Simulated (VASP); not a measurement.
# AgI in VASP: one cell, several levels of theory

Aim: gap, levels, forces and stress of AgI built on the zincblende prototype, under +2.6 % equal strain in all directions at fixed geometry. Runs: PBE, r2SCAN. The results are then set beside those of the unnamed code for the same cell.

Code: VASP 6.6.1. PAW datasets, plane waves. The values are computed, spin-unpolarised, and not measurements.

## 1. Starting point

The cell comes from an earlier relaxation with r2SCAN in another program.

Space group F-43m (No. 216), cubic; a = 6.751 Å in the conventional setting, 38.47 Å³ an atom. Ag has 4 I at 2.92 Å; I has 4 Ag at 2.92 Å.

As a file:

```cif
data_structure
_symmetry_space_group_name_H-M 'F-43m'
_symmetry_Int_Tables_number 216
_cell_length_a 6.7514
_cell_length_b 6.7514
_cell_length_c 6.7514
_cell_angle_alpha 90.000
_cell_angle_beta 90.000
_cell_angle_gamma 90.000
_cell_volume 307.74
loop_
_atom_site_label
_atom_site_type_symbol
_atom_site_symmetry_multiplicity
_atom_site_Wyckoff_symbol
_atom_site_fract_x
_atom_site_fract_y
_atom_site_fract_z
_atom_site_occupancy
Ag1 Ag 4 a 0.00000 0.00000 0.00000 1
I1 I 4 d 0.25000 0.25000 0.75000 1
```

## 2. Single point with PBE

The input, INCAR:

```
ENCUT = 520.000000
SIGMA = 0.020000
EDIFF = 1.00e-07
GGA = PE
PREC = Accurate
IBRION = -1
ISIF = 2
ISMEAR = -1
NBANDS = 16
NELM = 120
NSW = 0
LASPH = .TRUE.
LCHARG = .TRUE.
LELF = .TRUE.
LWAVE = .FALSE.
LREAL = .FALSE.
```

The input, KPOINTS:

```
KPOINTS created by Atomic Simulation Environment
0
Gamma
6 6 6
0 0 0
```

The input, KPOINTS_OPT:

```
special points
6
Reciprocal
0.0000000000 0.0000000000 0.0000000000 1
-0.5000000000 -0.5000000000 0.0000000000 1
-0.3750000000 -0.3750000000 0.2500000000 1
-0.3750000000 0.0000000000 0.3750000000 1
0.0000000000 0.0000000000 0.5000000000 1
-0.5000000000 -0.2500000000 0.2500000000 1
```

The input, POSCAR:

```
Ag I
 1.0000000000000000
     0.0000000000000000    3.3757221564000002    3.3757221564000002
     3.3757221564000002    0.0000000000000000    3.3757221564000002
     3.3757221564000002    3.3757221564000002    0.0000000000000000
 Ag  I
   1   1
Cartesian
  0.0000000000000000  0.0000000000000000  0.0000000000000000
  1.6878610781999999  1.6878610781999999  1.6878610781999999
```

The run uses the recommended PBE PAW datasets (18 valence electrons a neutral cell).

On the command line:

```
$ mpirun -np 1 vasp_std
```

## 3. r2SCAN at this geometry

The input, INCAR:

```
ENCUT = 520.000000
SIGMA = 0.010000
EDIFF = 1.00e-07
ALGO = Normal
METAGGA = R2SCAN
PREC = Accurate
IBRION = -1
ISIF = 2
ISMEAR = 0
NBANDS = 16
NELM = 120
NSW = 0
LASPH = .TRUE.
LCHARG = .FALSE.
LWAVE = .FALSE.
LREAL = .FALSE.
```

KPOINTS is that of step 2.

KPOINTS_OPT is that of step 2.

POSCAR is that of step 2.

Before running it: what results should come out? Wanted: for each run, gap; pressure; the unnamed code: gap; the unnamed code: pressure.

The runs gave:

```
 level  gap (eV)  pressure (GPa)  unnamed: gap (eV)  unnamed: pressure (GPa)
   PBE      1.35           -1.28              1.35                   -1.24
r2SCAN      1.80           -1.94              1.83                   -1.86
```

What this shows: The gap runs from 1.35 eV (PBE) to 1.80 eV (r2SCAN). Spin-orbit coupling is left out, though the cell holds I (Z = 53); in an element this heavy it can shift bands and gaps by tenths of an eV. At this one volume the pressure spans -1.9 GPa (r2SCAN) to -1.3 GPa (PBE): PBE wants the largest cell and r2SCAN the smallest. The two programs agree on the gap within 0.04 eV, far less than the spread between functionals. Each program uses its own PAW datasets and cutoff. VASP's cell holds 18 valence electrons and the unnamed code's 36.

Wall-clock times with 2 atoms in the input: PBE single point, 27 s; r2SCAN single point, 83 s. They ran on one MPI rank of Intel Xeon Platinum 8488C. This isn't a like-for-like benchmark. The hosts were shared with other jobs, which can slow a run.
